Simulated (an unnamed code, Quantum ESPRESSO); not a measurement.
# K(100), 5 layers, one monolayer of S on hollow sites: vacuum level and surface dipole, part 3 of 6

Wanted: work functions and the surface dipole of K(100), 5 layers, one monolayer of S on hollow sites at several levels, with their cost.

Quantum ESPRESSO 7.5; plane-wave DFT, PBE, GBRV ultrasoft pseudopotentials; geometry and cross-check by the unnamed code with PAW datasets.

So far. Step 4 (Electrostatic potential): The vacuum is flat to 2.2 meV/Å, so its level is well defined. Inside the slab the curve depends on the local part of the pseudopotentials; only the vacuum level has a meaning of its own. Step 5 (Planar and running averages): Where the running mean is not flat inside, average.x's window, rounded to the grid, doesn't match the spacings there.

## (6) Valence density

plot_num = 0 writes the valence density.

Input file rho.in:

```
&inputpp
  prefix = 'scf'
  outdir = './out'
  filplot = 'rho.dat'
  plot_num = 0
/
```

Launch:

```bash
$ OMP_NUM_THREADS=1 mpirun -n 4 pp.x -in rho.in > rho.out
```

The log of the run:

```text
[banner, memory and clock lines left out]
Program POST-PROC v.7.5 starts

          URL

     ./out/scf.save/

     IMPORTANT: XC functional enforced from input :
     Exchange-correlation= PBE
                           (   1   4   3   4   0   0   0)
     Any further DFT definition will be discarded
     Please, verify this is what you really want

     negative rho (up, down):  9.004E-05 0.000E+00

     Adding external electric field

     Computed dipole along edir(3) :
        Dipole               -0.5358 Ry au,         -1.3619 Debye
        Dipole field         -0.0012 Ry au,

        Potential amp.        0.1323 Ry
        Total length         53.4445 bohr

     Calling punch_plot, plot_num =   0
     Writing data to file  rho.dat
     Message from routine chdens:
     namelist plot not found or invalid, exiting
```

This step gave:

- electrons by integration: 51.00 e

The valence density, planar mean oscillates, so the rows of the table below give means over windows of 2.88 Å about each position, cut where the curve ends. Its maxima inside the range that stand out by 2 % of the span (Å: e/Å³): 8.3: 0.251, 10.9: 0.253, 13.6: 0.252, 16.7: 0.245, 19.8: 0.372. Its minima: 9.6: 0.0259, 12.2: 0.0246, 15.1: 0.0146, 17.8: 0.0249.

Mean over planes. The valence density, planar mean by z; means over each step:

```
z (Å)  valence density, planar mean (e/Å³)
 1.44                               4.5e-6
 4.32                               4.3e-4
 7.20                               0.0849
10.08                                0.130
12.96                                0.121
15.84                                0.105
18.72                                0.157
21.60                               0.0482
24.48                               1.9e-5
```

Valence density in the ca plane at fractional y = 0.500, with atoms of K and S within 0.2 Å of it. It is the smooth field of the valence electrons, not physical close to the nuclei.

Ten steps, logarithmic in the rise over the least value, from '0' (0.0 e/Å³) to '9' (3.2 e/Å³), each cell a mean:
```
00000000000000000000000000000000000000000000
00000000000000000000000011111000000000000000
11111100000000000111101122222100000000000000
12333110000000011333211234443210000000000000
36776411000000124677532456765321000000000000
58998621000000136999853567776531000000000000
69999731000000147999964577777531000000000000
69999631000000137999854577677531000000000000
47887521000000125788643467776421000000000000
24554210000000012455322345554310000000000000
11221100000000001122111223332110000000000000
01111000000000000000000111111100000000000000
00000000000000000000000000100000000000000000
00000000000000000000000000000000000000000000
```
Columns run along c (16.0 Å, from fractional 0.34 to 0.88 of the cell), rows up along a (5.2 Å). Atoms in or near the plane, at fractional coordinates: K at (0.37, 0.50), K at (0.57, 0.50), S at (0.66, 0.50).

The density integrates to 51.000 electrons, as the 51 of the input ask.

## (7) Projections on atomic orbitals

projwfc.x splits the states by atom and orbital; the spilling says how much the atomic basis misses.

Input file pdos.in:

```
&projwfc
  prefix = 'scf'
  outdir = './out'
  filpdos = 'pdos'
  Emin = -8.966
  Emax = 3.034
  DeltaE = 0.1
  ngauss = 0
  degauss = 0.01
/
```

Launch:

```bash
$ OMP_NUM_THREADS=1 mpirun -n 4 projwfc.x -in pdos.in > pdos.out
```

The log of the run:

```text
[banner, memory and clock lines left out]
Program PROJWFC v.7.5 starts

          URL

     ./out/scf.save/

     IMPORTANT: XC functional enforced from input :
     Exchange-correlation= PBE
                           (   1   4   3   4   0   0   0)
     Any further DFT definition will be discarded
     Please, verify this is what you really want

     negative rho (up, down):  9.004E-05 0.000E+00

     Adding external electric field

     Computed dipole along edir(3) :
        Dipole               -0.5358 Ry au,         -1.3619 Debye
        Dipole field         -0.0012 Ry au,

        Potential amp.        0.1323 Ry
        Total length         53.4445 bohr

     Gaussian broadening (read from input): ngauss,degauss=   0    0.010000

     Calling projwave ....
     one sub-group per band group will be used

     linear algebra parallelized on   4 procs

  Problem Sizes
  natomwfc =           44
  nx       =           22
  nbnd     =           31
  nkstot   =           10
  npwx     =         5845
  nkb      =          108

     Atomic states used for projection
     (read from pseudopotential files):

     state #   1: atom   1 (K  ), wfc  1 (l=0 m= 1)
     state #   2: atom   1 (K  ), wfc  2 (l=1 m= 1)
     state #   3: atom   1 (K  ), wfc  2 (l=1 m= 2)
     state #   4: atom   1 (K  ), wfc  2 (l=1 m= 3)
     state #   5: atom   1 (K  ), wfc  3 (l=0 m= 1)
     state #   6: atom   1 (K  ), wfc  4 (l=1 m= 1)
     state #   7: atom   1 (K  ), wfc  4 (l=1 m= 2)
     state #   8: atom   1 (K  ), wfc  4 (l=1 m= 3)
     state #   9: atom   2 (K  ), wfc  1 (l=0 m= 1)
     state #  10: atom   2 (K  ), wfc  2 (l=1 m= 1)
     state #  11: atom   2 (K  ), wfc  2 (l=1 m= 2)
     state #  12: atom   2 (K  ), wfc  2 (l=1 m= 3)
     state #  13: atom   2 (K  ), wfc  3 (l=0 m= 1)
     state #  14: atom   2 (K  ), wfc  4 (l=1 m= 1)
     state #  15: atom   2 (K  ), wfc  4 (l=1 m= 2)
     state #  16: atom   2 (K  ), wfc  4 (l=1 m= 3)
     state #  17: atom   3 (K  ), wfc  1 (l=0 m= 1)
     state #  18: atom   3 (K  ), wfc  2 (l=1 m= 1)
     state #  19: atom   3 (K  ), wfc  2 (l=1 m= 2)
     state #  20: atom   3 (K  ), wfc  2 (l=1 m= 3)
     state #  21: atom   3 (K  ), wfc  3 (l=0 m= 1)
     state #  22: atom   3 (K  ), wfc  4 (l=1 m= 1)
     state #  23: atom   3 (K  ), wfc  4 (l=1 m= 2)
     state #  24: atom   3 (K  ), wfc  4 (l=1 m= 3)
     state #  25: atom   4 (K  ), wfc  1 (l=0 m= 1)
     state #  26: atom   4 (K  ), wfc  2 (l=1 m= 1)
     state #  27: atom   4 (K  ), wfc  2 (l=1 m= 2)
     state #  28: atom   4 (K  ), wfc  2 (l=1 m= 3)
     state #  29: atom   4 (K  ), wfc  3 (l=0 m= 1)
     state #  30: atom   4 (K  ), wfc  4 (l=1 m= 1)
     state #  31: atom   4 (K  ), wfc  4 (l=1 m= 2)
     state #  32: atom   4 (K  ), wfc  4 (l=1 m= 3)
     state #  33: atom   5 (K  ), wfc  1 (l=0 m= 1)
     state #  34: atom   5 (K  ), wfc  2 (l=1 m= 1)
     state #  35: atom   5 (K  ), wfc  2 (l=1 m= 2)
     state #  36: atom   5 (K  ), wfc  2 (l=1 m= 3)
     state #  37: atom   5 (K  ), wfc  3 (l=0 m= 1)
     state #  38: atom   5 (K  ), wfc  4 (l=1 m= 1)
     state #  39: atom   5 (K  ), wfc  4 (l=1 m= 2)
     state #  40: atom   5 (K  ), wfc  4 (l=1 m= 3)
     state #  41: atom   6 (S  ), wfc  1 (l=0 m= 1)
     state #  42: atom   6 (S  ), wfc  2 (l=1 m= 1)
     state #  43: atom   6 (S  ), wfc  2 (l=1 m= 2)
     state #  44: atom   6 (S  ), wfc  2 (l=1 m= 3)

[... projections of each state ...]
Lowdin Charges:

     Atom #   1: total charge =   8.8982, s =  2.5046,
     Atom #   1: total charge =   8.8982, p =  6.3936, pz=  2.0688, px=  2.1624, py=  2.1624,
     Atom #   2: total charge =   9.1162, s =  2.4193,
     Atom #   2: total charge =   9.1162, p =  6.6969, pz=  2.2448, px=  2.2261, py=  2.2261,
     Atom #   3: total charge =   8.9445, s =  2.4621,
     Atom #   3: total charge =   8.9445, p =  6.4824, pz=  2.1163, px=  2.1831, py=  2.1831,
     Atom #   4: total charge =   8.7717, s =  2.3170,
     Atom #   4: total charge =   8.7717, p =  6.4547, pz=  2.2003, px=  2.1272, py=  2.1272,
     Atom #   5: total charge =   8.6087, s =  2.1921,
     Atom #   5: total charge =   8.6087, p =  6.4166, pz=  2.0638, px=  2.1764, py=  2.1764,
     Atom #   6: total charge =   6.5519, s =  1.7345,
     Atom #   6: total charge =   6.5519, p =  4.8174, pz=  1.6578, px=  1.5798, py=  1.5798,
     Spilling Parameter:   0.0021
```

This step gave:

* spilling of the projection: 0.0021

Projected DOS an atom over height of the atomic layer and energy from the Fermi level. Columns are the atomic layers from the bottom up.

Ten even steps from '0' (0.0 states/eV) to '9' (8.0 states/eV), each cell a mean:
```
010000
201000
100010
111090
000030
000000
000000
000000
000000
000000
000000
000000
000000
000000
000000
000000
000000
000000
000000
000000
000000
000000
```
Columns: height of the atomic layer (Å) from 8.3 to 19.9 (not evenly spaced); rows upwards: energy from the Fermi level (eV) from -8.00 to 1.20.

The atomic orbitals miss 0.2 % of the occupied states; for empty states the projections can miss much more.

## (8) Ground state: open boundaries by the effective screening medium

The effective screening medium with bc1 puts vacuum on both sides and removes the images along the normal. The slab must sit about z = 0, symmetry is kept, and the .esm1 file holds the planar potential.

Input file esm.in:

```
&control
  prefix = 'esm'
  outdir = './out'
  pseudo_dir = './pseudo'
  calculation = 'scf'
  tprnfor = .true.
/
&system
  ibrav = 0
  nat = 6
  ntyp = 2
  ecutwfc = 40
  ecutrho = 200
  occupations = 'smearing'
  smearing = 'mv'
  degauss = 0.02
  assume_isolated = 'esm'
  esm_bc = 'bc1'
/
&electrons
  conv_thr = 1e-07
  mixing_beta = 0.4
  electron_maxstep = 120
  mixing_mode = 'local-TF'
/
ATOMIC_SPECIES
  K   39.0983  k_pbe_v1.4.uspp.F.UPF
  S   32.0600  s_pbe_v1.4.uspp.F.UPF
CELL_PARAMETERS angstrom
  5.23000000000000 0.00000000000000 0.00000000000000
  0.00000000000000 5.23000000000000 0.00000000000000
  0.00000000000000 0.00000000000000 29.46000000000000
ATOMIC_POSITIONS crystal
  K   0.000000000000 0.000000000000 -0.197593580978
  K   0.500000000000 0.500000000000 -0.108829154678
  K   0.000000000000 0.000000000000 -0.020064728378
  K   0.500000000000 0.500000000000 0.085882611731
  K   0.000000000000 0.000000000000 0.197593580978
  S   0.500000000000 0.500000000000 0.181949217880
K_POINTS automatic
  4 4 1 0 0 0
```

Launch:

```bash
$ OMP_NUM_THREADS=1 mpirun -n 4 pw.x -nk 1 -in esm.in > esm.out
```

The log of the run:

```text
[banner, memory and clock lines left out]
Program PWSCF v.7.5 starts
[citation notice left out]

[...]
Message from routine setup:
[...]
bravais-lattice index     =            0
     lattice parameter (alat)  =       9.8833  a.u.
     unit-cell volume          =    5437.9188 (a.u.)^3
     number of atoms/cell      =            6
     number of atomic types    =            2
     number of electrons       =        51.00
     number of Kohn-Sham states=           31
     kinetic-energy cutoff     =      40.0000  Ry
     charge density cutoff     =     200.0000  Ry
     scf convergence threshold =      1.0E-07
     mixing beta               =       0.4000
     number of iterations used =            8  local-TF  mixing
     Exchange-correlation=  SLA  PW   PBX  PBC
                           (   1   4   3   4   0   0   0)

     Effective Screening Medium Method
     Boundary Conditions: Vacuum-Slab-Vacuum
     total charge in unit cell        =   0.0000
     grid points for fit at edges     =        4

[...]
PseudoPot. # 1 for K  read from file:
     ./pseudo/k_pbe_v1.4.uspp.F.UPF
     Pseudo is Ultrasoft + core correction, Zval =  9.0
     Generated by new atomic code, or converted to UPF format
     Using radial grid of  841 points,  6 beta functions with:
                l(1) =   0
                l(2) =   0
                l(3) =   1
                l(4) =   1
                l(5) =   2
                l(6) =   2
     Q(r) pseudized with  6 coefficients,  rinner =    1.500   1.500   1.500
                                                       1.500   1.500

     PseudoPot. # 2 for S  read from file:
     ./pseudo/s_pbe_v1.4.uspp.F.UPF
     Pseudo is Ultrasoft + core correction, Zval =  6.0
     Generated by new atomic code, or converted to UPF format
     Using radial grid of  907 points,  6 beta functions with:
                l(1) =   0
                l(2) =   0
                l(3) =   1
                l(4) =   1
                l(5) =   2
                l(6) =   2
     Q(r) pseudized with  8 coefficients,  rinner =    1.300   1.300   1.300
                                                       1.300   1.300

     atomic species   valence    mass     pseudopotential
     K                 9.00    39.09830     K ( 1.00)
     S                 6.00    32.06000     S ( 1.00)

      8 Sym. Ops. (no inversion) found

[...]
number of k points=     6  Marzari-Vanderbilt smearing, width (Ry)=  0.0200
[...]
Dense  grid:   259935 G-vectors     FFT dimensions: (  45,  45, 256)

     Smooth grid:   185725 G-vectors     FFT dimensions: (  40,  40, 225)

     Initial potential from superposition of free atoms

     starting charge      48.4829, renormalised to      51.0000

     negative rho (up, down):  2.546E-04 0.000E+00
     Starting wfcs are   44 randomized atomic wfcs

     Self-consistent Calculation

     iteration #  1     ecut=    40.00 Ry     beta= 0.40
     Davidson diagonalization with overlap
     ethr =  1.00E-02,  avg # of iterations =  3.7

     negative rho (up, down):  5.526E-02 0.000E+00

     total energy              =    -309.21675868 Ry
     estimated scf accuracy    <      46.69878223 Ry

     iteration #  2     ecut=    40.00 Ry     beta= 0.40
[...]
negative rho (up, down):  7.652E-02 0.000E+00

[...]
total energy              =    -309.36806204 Ry
     estimated scf accuracy    <       3.25966831 Ry

     iteration #  3     ecut=    40.00 Ry     beta= 0.40
[...]
negative rho (up, down):  9.892E-02 0.000E+00

[...]
total energy              =    -308.98181301 Ry
     estimated scf accuracy    <       1.79297269 Ry

     iteration #  4     ecut=    40.00 Ry     beta= 0.40
[...]
negative rho (up, down):  8.156E-02 0.000E+00

[...]
total energy              =    -309.03402589 Ry
     estimated scf accuracy    <       0.41957135 Ry

     iteration #  5     ecut=    40.00 Ry     beta= 0.40
[...]
negative rho (up, down):  2.964E-02 0.000E+00

[...]
total energy              =    -308.91591665 Ry
     estimated scf accuracy    <       0.26005031 Ry

     iteration #  6     ecut=    40.00 Ry     beta= 0.40
[...]
negative rho (up, down):  2.843E-02 0.000E+00

[...]
total energy              =    -309.03425833 Ry
     estimated scf accuracy    <       0.07638875 Ry

[...]
iteration # 35     ecut=    40.00 Ry     beta= 0.40
[...]
c_bands:  2 eigenvalues not converged
[...]
negative rho (up, down):  3.821E-05 0.000E+00

[...]
total energy              =    -309.10608755 Ry
     estimated scf accuracy    <       0.00000174 Ry

     iteration # 36     ecut=    40.00 Ry     beta= 0.40
[...]
negative rho (up, down):  4.543E-05 0.000E+00

[...]
total energy              =    -309.10608603 Ry
     estimated scf accuracy    <       0.00000019 Ry

     iteration # 37     ecut=    40.00 Ry     beta= 0.40
[...]
c_bands:  4 eigenvalues not converged
     c_bands:  3 eigenvalues not converged
     c_bands:  3 eigenvalues not converged
     c_bands:  2 eigenvalues not converged
[...]
negative rho (up, down):  4.899E-05 0.000E+00

[...]
total energy              =    -309.10608493 Ry
     estimated scf accuracy    <       0.00000011 Ry

     iteration # 38     ecut=    40.00 Ry     beta= 0.40
[...]
negative rho (up, down):  8.886E-05 0.000E+00

[...]
End of self-consistent calculation

          k = 0.0000 0.0000 0.0000 ( 23145 PWs)   bands (ev):

   -35.5791 -35.3623 -35.2245 -34.2468 -33.4967 -19.0627 -19.0358 -19.0358
   -18.8530 -18.8229 -18.8229 -18.7024 -18.6918 -18.6918 -17.7924 -17.7924
   -17.6751 -17.0585 -16.8923 -16.8923 -12.9476  -5.0022  -4.2402  -3.5703
    -3.2178  -3.2178  -3.0211  -2.0993  -1.4402  -1.1941  -0.5256

          k = 0.0000 0.2500 0.0000 ( 23172 PWs)   bands (ev):

   -35.5789 -35.3621 -35.2244 -34.2467 -33.4966 -19.0623 -19.0417 -19.0352
   -18.8528 -18.8294 -18.8218 -18.7007 -18.6971 -18.6922 -17.7983 -17.7919
   -17.6744 -17.0579 -16.8996 -16.8916 -12.9302  -4.6193  -3.9144  -3.5673
    -3.4497  -3.2389  -2.7278  -2.0469  -1.7500  -1.3710  -1.0884

[...]
the Fermi energy is    -3.1608 ev

!    total energy              =    -309.10607568 Ry
     estimated scf accuracy    <       0.00000006 Ry
     smearing contrib. (-TS)   =       0.00660311 Ry
     internal energy E=F+TS    =    -309.11267879 Ry

     The total energy is F=E-TS. E is the sum of the following terms:
     one-electron contribution =    2925.94309036 Ry
     hartree contribution      =   -1466.92925792 Ry
     xc contribution           =     -53.26671965 Ry
     ewald contribution        =   -1714.85979158 Ry

     convergence has been achieved in  38 iterations

     negative rho (up, down):  8.886E-05 0.000E+00

     Forces acting on atoms (cartesian axes, Ry/au):

     atom    1 type  1   force =     0.00000000    0.00000000   -0.00025581
     atom    2 type  1   force =     0.00000000    0.00000000    0.00111478
     atom    3 type  1   force =     0.00000000    0.00000000   -0.00069025
     atom    4 type  1   force =     0.00000000    0.00000000    0.00029659
     atom    5 type  1   force =     0.00000000    0.00000000    0.00020897
     atom    6 type  2   force =     0.00000000    0.00000000   -0.00123600

     Total force =     0.001856     Total SCF correction =     0.000496
     SCF correction compared to forces is large: reduce conv_thr to get better values

[...]
```

Numbers from this step:

| Quantity | Value |
| --- | --- |
| Fermi energy | -3.161 eV |
| vacuum line at the lower end of the cell, over the Fermi level | 2.226 eV |
| vacuum line at the upper end of the cell, over the Fermi level | 4.096 eV |

The potential energy, planar mean oscillates, so the rows of the table below give means over windows of 1 Å about each position, cut where the curve ends. Its maxima inside the range that stand out by 2 % of the span (Å: eV): -4.5: 0.979, -2.0: 0.959, 0.9: 1.36, 4.3: 3.71. Its minima: -5.9: -4.86, -3.2: -4.70, -0.6: -4.70, 2.5: -4.64, 5.6: -5.77.

Electrostatic potential energy of an electron; zero at the Fermi level. Potential energy, planar mean against z; means over each step:

```
z (Å)  potential energy, planar mean (eV)
  -14                                2.23
  -13                                2.23
  -12                                2.23
  -11                                2.22
  -10                                2.21
   -9                                2.16
   -8                                1.95
   -7                                1.01
   -6                               -3.35
   -5                              -0.255
   -4                              -0.272
   -3                               -3.10
   -2                               0.711
   -1                               -2.27
    0                               -1.18
    1                                1.23
    2                               -1.63
    3                               -1.33
    4                                3.26
    5                              -0.722
    6                               -2.60
    7                                3.49
    8                                4.05
    9                                4.09
   10                                4.10
   11                                4.10
   12                                4.10
   13                                4.10
   14                                4.10
```

The vacuum levels are read from the outermost 0.7 Å of the cell on either side.

The run needed 38 iterations to bring the estimated error under 1e-07 Ry; the largest force on any atom, held or free, is 0.03 eV/Å.

The upper level is 4.096 eV against 4.096 eV from the periodic run.

(Part 3 of 6 ends here.)

[Logs are printed without paths, hosts, clocks, repeated set-up lines and the standing remarks that a program may print on its own settings, such as how far it seeks lower states.]

[Hosts, paths, dates, database ids (printed as entryN), source tags and the programs' standing remarks are cut or masked in the printed files.]

[Maps of the electrostatic potential energy from the unnamed code leave out the sawtooth potential of an applied field or a dipole correction, so their vacuum need not be flat; planar profiles and work functions include it.]
